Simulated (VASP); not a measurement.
# BaZrO3 (Pm-3m) in VASP: band structure with PBE+D3(BJ)

Aim: the band structure of BaZrO3 with PBE+D3(BJ).

Everything below comes from runs of VASP 6.6.1. Logs are shortened: lines on timing, memory, paths and dates and some standing lists are left out, and cuts for length are marked.

### 1 The structure

It takes space group Pm-3m (No. 221, cubic). Conventional cell: a = 4.211 Å, b = 4.211 Å, c = 4.211 Å, α = 90.00°, β = 90.00°, γ = 90.00°. Ba (site symmetry m-3m) is surrounded by 12 O at 2.98 Å. Zr (site symmetry m-3m) has 6 O at 2.11 Å as nearest neighbours. Around O (site symmetry 4/mmm) lie 2 Zr at 2.11 Å.

The cell was built by a generator and needn't be a form met in nature.

### 2 Band structure, PBE+D3(BJ)

Contents of POSCAR:

```
BaZrO3                                  
1.0
    4.2106603855      0.0000000000     -0.0000000000
    0.0000000000      4.2106603855      0.0000000000
   -0.0000000000      0.0000000000      4.2106603855
  Ba              Zr              O             
     1     1     3
Direct
     0.0000000000000000    0.0000000000000000    0.0000000000000000
     0.5000000000000000    0.5000000000000000    0.5000000000000000
     0.5000000000000000    0.5000000000000000    0.0000000000000000
     0.0000000000000000    0.5000000000000000    0.5000000000000000
     0.5000000000000000    0.0000000000000000    0.5000000000000000
```

Contents of INCAR.step1:

```
SYSTEM = BaZrO3
ALGO = Normal
EDIFF = 1E-6
ENCUT = 520
GGA = PE
ISIF = 2
ISMEAR = 0
IVDW = 12
KPAR = 2
LASPH = .TRUE.
LCHARG = .TRUE.
LMAXMIX = 4
LREAL = .FALSE.
LWAVE = .FALSE.
NBANDS = 28
NELM = 100
PREC = Accurate
SIGMA = 0.02
```

Contents of KPOINTS.step1:

```
k-points
0
G
  6 6 6
  0 0 0
```

Contents of INCAR.step2:

```
SYSTEM = BaZrO3
ALGO = Normal
EDIFF = 1E-6
ENCUT = 520
GGA = PE
ICHARG = 11
ISIF = 2
ISMEAR = 0
IVDW = 12
KPAR = 2
LASPH = .TRUE.
LCHARG = .FALSE.
LMAXMIX = 4
LREAL = .FALSE.
LWAVE = .FALSE.
NBANDS = 28
NELM = 100
PREC = Accurate
SIGMA = 0.05
```

Contents of KPOINTS.step2:

```
path GXMGRX,MR
10
line-mode
reciprocal
 0.0000000000  0.0000000000  0.0000000000  G
 0.0000000000  0.5000000000  0.0000000000  X

 0.0000000000  0.5000000000  0.0000000000  X
 0.5000000000  0.5000000000  0.0000000000  M

 0.5000000000  0.5000000000  0.0000000000  M
 0.0000000000  0.0000000000  0.0000000000  G

 0.0000000000  0.0000000000  0.0000000000  G
 0.5000000000  0.5000000000  0.5000000000  R

 0.5000000000  0.5000000000  0.5000000000  R
 0.0000000000  0.5000000000  0.0000000000  X

 0.5000000000  0.5000000000  0.0000000000  M
 0.5000000000  0.5000000000  0.5000000000  R
```

Potentials or basis: VASP PAW PBE potentials, release 64 (Ba_sv, Zr_sv, O).

Run with:

```console
$ cat potpaw_PBE.64/Ba_sv/POTCAR potpaw_PBE.64/Zr_sv/POTCAR potpaw_PBE.64/O/POTCAR > POTCAR
$ cp INCAR.step1 INCAR
$ cp KPOINTS.step1 KPOINTS
$ mpirun -np 2 vasp_std > vasp.out
$ cp INCAR.step2 INCAR
$ cp KPOINTS.step2 KPOINTS
$ mpirun -np 2 vasp_std > vasp.out
```

OUTCAR:

```text
SYSTEM = BaZrO3
   EDIFF = 1E-6
   ENCUT = 520
   GGA = PE
   ICHARG = 11
   ISIF = 2
   ISMEAR = 0
   IVDW = 12
   LASPH = .TRUE.
   LREAL = .FALSE.
   NELM = 100
   PREC = Accurate
 IVDW          = 12

 ion  position               nearest neighbor table
   1  0.000  0.000  0.000-   3 2.98   4 2.98   5 2.98   4 2.98   5 2.98   3 2.98   4 2.98   4 2.98
                             3 2.98   5 2.98   5 2.98   3 2.98   2 3.65   2 3.65   2 3.65   2 3.65
   2  0.500  0.500  0.500-   3 2.11   4 2.11   5 2.11   3 2.11   5 2.11   4 2.11   1 3.65   1 3.65
                             1 3.65   1 3.65   1 3.65   1 3.65   1 3.65   1 3.65
   3  0.500  0.500  0.000-   2 2.11   2 2.11   1 2.98   1 2.98   1 2.98   1 2.98
   4  0.000  0.500  0.500-   2 2.11   2 2.11   1 2.98   1 2.98   1 2.98   1 2.98
   5  0.500  0.000  0.500-   2 2.11   2 2.11   1 2.98   1 2.98   1 2.98   1 2.98

  LATTYP: Found a simple cubic cell.
 ALAT       =     4.2106603855

  Lattice vectors:

 A1 = (   4.2106603855,   0.0000000000,   0.0000000000)
 A2 = (   0.0000000000,   4.2106603855,   0.0000000000)
 A3 = (   0.0000000000,   0.0000000000,   4.2106603855)

Analysis of symmetry for initial positions (statically):
=====================================================================
 Subroutine PRICEL returns:
 Original cell was already a primitive cell.

 Routine SETGRP: Setting up the symmetry group for a
 simple cubic supercell.

 Subroutine GETGRP returns: Found 48 space group operations
 (whereof 48 operations were pure point group operations)
 out of a pool of 48 trial point group operations.

The static configuration has the point symmetry O_h .

Analysis of symmetry for dynamics (positions and initial velocities):
=====================================================================
 Subroutine PRICEL returns:
 Original cell was already a primitive cell.

 Routine SETGRP: Setting up the symmetry group for a
 simple cubic supercell.

 Subroutine GETGRP returns: Found 48 space group operations
 (whereof 48 operations were pure point group operations)
 out of a pool of 48 trial point group operations.

The dynamic configuration has the point symmetry O_h .

 Subroutine INISYM returns: Found 48 space group operations
 (whereof 48 operations are pure point group operations),
 and found     1 'primitive' translations

----------------------------------------------------------------------------------------

                                     Primitive cell

  volume of cell :      74.6536

  direct lattice vectors                    reciprocal lattice vectors
     4.210660385  0.000000000  0.000000000     0.237492438  0.000000000  0.000000000
     0.000000000  4.210660385  0.000000000     0.000000000  0.237492438  0.000000000
[... 90 lines left out ...]
   TEBEG  =    0.0;   TEEND  =   0.0 temperature during run
   PSTRESS=    0.0 pullay stress
   NELECT =      40.0000    total number of electrons
   NUPDOWN=      -1.0000    fix difference up-down
   EMIN   =  10.00;   EMAX   =-10.00  energy-range for DOS
   EFERMI =   0.00;   METHOD = LEGACY
   ISMEAR =     0;   SIGMA  =   0.05  broadening in eV -4-tet -1-fermi 0-gaus
   EFERMI_NEDOS =   21; number of points for ismear=-14 and -15
   IALGO  =     38    algorithm
   IMIX   =      4    mixing-type and parameters
     AMIX     =   0.40;   BMIX     =  1.00
     AMIX_MAG =   1.60;   BMIX_MAG =  1.00
  volume/ion in A,a.u.               =      14.93       100.76
  Fermi-wavevector in a.u.,A,eV,Ry     =   1.329672  2.512716 24.055486  1.768028
  Thomas-Fermi vector in A             =   2.458817
   LORBIT       =      0    0 simple, 1 ext, 2 COOP (PROOUT), +10 PAW based schemes
   GGA     = PE    functional components
   LHFCALC =     F    Hartree Fock is set to
   AEXX    =    0.0000 exact exchange contribution
   IVDW    =    12    specifies the selected vdW correction
   LEPSILON=     F    determine dielectric tensor
   LRPA    =     F    only Hartree local field effects (RPA)
 non-spin polarized calculation
 Gauss-broadening in eV      SIGMA  =   0.05
  energy-cutoff  :      520.00
  volume of cell :       74.65
 maximum number of plane-waves:      2040
 NGX is ok and might be reduce to    32

 number of electron      39.9999992 magnetization

 Free energy of the ion-electron system (eV)
  ---------------------------------------------------
  ext. energy  EPLUGINS =         0.00000000
  ---------------------------------------------------
  free energy    TOTEN  =       -40.50589684 eV

  energy without entropy =      -40.50589684  energy(sigma->0) =      -40.50589684

 E-fermi :   3.9716     XC(G=0): -10.7017

 val. band max:        3.6911416699   @ k =   0.5000   0.5000   0.5000
 cond. band min:       6.8501451451   @ k =   0.0000   0.0000   0.0000
 fundamental gap:      3.1590034752
 Fermi energy:         3.9715855163

 k-point     1 :       0.0000    0.0000    0.0000
  band No.  band energies     occupation
      1     -43.4141      2.00000
      2     -21.6670      2.00000
      3     -21.5566      2.00000
      4     -21.5566      2.00000
      5     -21.5566      2.00000
      6     -12.6567      2.00000
[... 733 lines left out ...]
     27      11.8691      0.00000
     28      12.1466      0.00000

 [... further k-points ...]

------------------------ aborting loop because EDIFF is reached ----------------------------------------

 Edisp (eV)   -1.21196

 E8    (eV) :    -0.5676

  FORCE on cell =-STRESS in cart. coord.  units (eV):
  Direction    XX          YY          ZZ          XY          YZ          ZX
  --------------------------------------------------------------------------------------
  -------------------------------------------------------------------------------------
  Total       5.91079     5.91079     5.91079    -0.00000     0.00000    -0.00000
  in kB     126.85432   126.85432   126.85432    -0.00000     0.00000    -0.00000
  external pressure =      126.85 kB  Pullay stress =        0.00 kB

 VOLUME and BASIS-vectors are now :
 -----------------------------------------------------------------------------
  energy-cutoff  :      520.00
  volume of cell :       74.65
      direct lattice vectors                 reciprocal lattice vectors
     4.210660385  0.000000000  0.000000000     0.237492438  0.000000000  0.000000000
     0.000000000  4.210660385  0.000000000     0.000000000  0.237492438  0.000000000
     0.000000000  0.000000000  4.210660385     0.000000000  0.000000000  0.237492438

 POSITION                                       TOTAL-FORCE (eV/Angst)
 -----------------------------------------------------------------------------------
      0.00000      0.00000      0.00000         0.000000      0.000000      0.000000
      2.10533      2.10533      2.10533         0.000000      0.000000      0.000000
      2.10533      2.10533      0.00000         0.000000      0.000000      0.000000
      0.00000      2.10533      2.10533         0.000000      0.000000      0.000000
      2.10533      0.00000      2.10533         0.000000      0.000000      0.000000
 -----------------------------------------------------------------------------------
    total drift:                                0.000000     -0.000000     -0.000000

  FREE ENERGIE OF THE ION-ELECTRON SYSTEM (eV)
  ---------------------------------------------------
  free  energy   TOTEN  =       -41.7178533476 eV

  energy  without entropy=      -41.7178533476  energy(sigma->0) =      -41.71785335
```

OUTCAR.step1:

```text
SYSTEM = BaZrO3
   EDIFF = 1E-6
   ENCUT = 520
   GGA = PE
   ISIF = 2
[... 856 lines left out ...]
      2.10533      2.10533      2.10533         0.000000      0.000000      0.000000
      2.10533      2.10533      0.00000         0.000000      0.000000      0.000000
      0.00000      2.10533      2.10533         0.000000      0.000000      0.000000
      2.10533      0.00000      2.10533         0.000000      0.000000      0.000000
 -----------------------------------------------------------------------------------
    total drift:                                0.000000     -0.000000     -0.000000

  FREE ENERGIE OF THE ION-ELECTRON SYSTEM (eV)
  ---------------------------------------------------
  free  energy   TOTEN  =       -42.9242700940 eV

  energy  without entropy=      -42.9242700940  energy(sigma->0) =      -42.92427009
```

OSZICAR.step1:

```text
N       E                     dE             d eps       ncg     rms          rms(c)
DAV:   1     0.307392657174E+03    0.30739E+03   -0.21761E+04  1120   0.140E+03
DAV:   2    -0.282108408904E+02   -0.33560E+03   -0.32659E+03  1388   0.352E+02
DAV:   3    -0.487436579087E+02   -0.20533E+02   -0.20449E+02  1752   0.817E+01
DAV:   4    -0.493129074534E+02   -0.56925E+00   -0.56839E+00  1536   0.109E+01
DAV:   5    -0.493240159992E+02   -0.11109E-01   -0.11108E-01  1608   0.118E+00    0.295E+01
DAV:   6    -0.418227031733E+02    0.75013E+01   -0.38420E+01  1312   0.381E+01    0.130E+01
DAV:   7    -0.417256561507E+02    0.97047E-01   -0.27829E+00  1580   0.917E+00    0.775E+00
DAV:   8    -0.417140187278E+02    0.11637E-01   -0.34829E-01  1332   0.420E+00    0.689E-01
DAV:   9    -0.417110119915E+02    0.30067E-02   -0.58790E-02  1532   0.132E+00    0.517E-01
DAV:  10    -0.417127112628E+02   -0.16993E-02   -0.16792E-02  1540   0.104E+00    0.267E-01
DAV:  11    -0.417122532161E+02    0.45805E-03   -0.22025E-03  1368   0.376E-01    0.403E-02
DAV:  12    -0.417123161803E+02   -0.62964E-04   -0.19024E-04  1348   0.938E-02    0.454E-02
DAV:  13    -0.417123131936E+02    0.29868E-05   -0.35065E-05  1628   0.402E-02    0.683E-03
DAV:  14    -0.417123135907E+02   -0.39717E-06   -0.46186E-06  1312   0.161E-02
   1 F= -.42924270E+02 E0= -.42924270E+02  d E =-.429925E-72
```

Run time: 40 s. Hardware: 2 MPI ranks of Intel Xeon Platinum 8259CL at 2.50GHz (Skylake/Cascade Lake), shared host; peak memory 0.25 GiB.

Results:

| Quantity | Value |
| --- | --- |
| Band gap on the k mesh | 3.16 eV, indirect (least direct gap 3.40 eV) |
| Band gap along the path | 3.16 eV, indirect (least direct gap 3.40 eV) |
| Dispersion energy per atom | -0.242 eV |

Levels at the corners of the path, in eV from the valence-band top:
```csv
point,band 17,band 18,band 19,band 20,band 21,band 22,band 23,band 24
Γ,-0.96,-0.24,-0.24,-0.24,3.16,3.16,3.16,4.64
X,-1.71,-1.64,-0.47,-0.47,3.59,5.62,5.62,6.38
X,-1.71,-1.64,-0.47,-0.47,3.59,5.62,5.62,6.38
M,-0.93,-0.93,-0.82,-0.08,5.59,5.59,6.38,6.41
M,-0.93,-0.93,-0.82,-0.08,5.59,5.59,6.38,6.41
Γ,-0.96,-0.24,-0.24,-0.24,3.16,3.16,3.16,4.64
Γ,-0.96,-0.24,-0.24,-0.24,3.16,3.16,3.16,4.64
R,-2.53,0.00,0.00,0.00,5.93,5.93,5.93,6.88
R,-2.53,0.00,0.00,0.00,5.93,5.93,5.93,6.88
X,-1.71,-1.64,-0.47,-0.47,3.59,5.62,5.62,6.38
M,-0.93,-0.93,-0.82,-0.08,5.59,5.59,6.38,6.41
R,-2.53,0.00,0.00,0.00,5.93,5.93,5.93,6.88
```

Caveat: the log is that of the step along the path at fixed density, whose energy, stress, charges and moments have no meaning; spin-orbit coupling is left out, which moves the levels of the heavy elements. Expect the measured gap to be larger: semilocal functionals such as PBE lack the derivative discontinuity.
